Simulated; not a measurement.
The cell is a computed one, relaxed with DFT PBE, scalar-relativistic, plane waves, PAW, from a structure search; it needn't be the ground state.

```
Na Si P
1.0
    -1.83102    1.83102    9.67118
     1.83102   -1.83102    9.67118
     1.83102    1.83102   -9.67118
Na Si P
1 2 3
Direct
  0.00000 0.00000 0.00000
  0.32418 0.32418 0.00000
  0.67582 0.67582 0.00000
  0.25000 0.75000 0.50000
  0.61085 0.11085 0.50000
  0.88915 0.38915 0.50000
```

Kinematic powder pattern with Cu Kα radiation (1.5418 Å), neutral-atom form factors and the Lorentz–polarisation factor, no thermal motion; peaks from 8° to 90° over 1 % of the strongest.

Q: List the peaks.

A: The strongest line lies at 28.02°.

| 2θ (°) | d (Å) | I (%) |
| --- | --- | --- |
| 9.14 | 9.671 | 29 |
| 18.35 | 4.836 | 2.4 |
| 28.02 | 3.184 | 100 |
| 33.70 | 2.659 | 13 |
| 37.19 | 2.418 | 2.3 |
| 39.48 | 2.283 | 3.3 |
| 40.91 | 2.206 | 2.9 |
| 44.90 | 2.019 | 36 |
| 49.16 | 1.853 | 9.0 |
| 49.80 | 1.831 | 20 |
| 50.75 | 1.799 | 1.1 |
| 51.73 | 1.767 | 12 |
| 57.15 | 1.612 | 1.0 |
| 58.11 | 1.587 | 22 |
| 58.20 | 1.585 | 7.2 |
| 61.48 | 1.508 | 4.0 |
| 63.76 | 1.460 | 1.6 |
| 66.35 | 1.409 | 1.2 |
| 67.83 | 1.382 | 1.9 |
| 68.58 | 1.368 | 2.2 |
| 72.57 | 1.303 | 5.4 |
| 73.09 | 1.295 | 6.1 |
| 78.67 | 1.216 | 1.4 |
| 79.17 | 1.210 | 1.6 |
| 80.00 | 1.199 | 4.4 |
| 80.07 | 1.198 | 6.0 |
| 88.70 | 1.103 | 4.1 |

Time and hardware: one of the runs behind this, the PBE cell relaxation (6 atoms in its input), took 2.1 min on one thread of Intel Xeon 6975P-C (Granite Rapids), with a peak memory of 0.71 GiB. Launch command: `dft run input.yaml --threads 1 --pin off --max-ram 2560MiB --backend cpu --events-out ev --progress --plain --runs-dir out`. The host was shared, so the time is rough. The program was a development build.
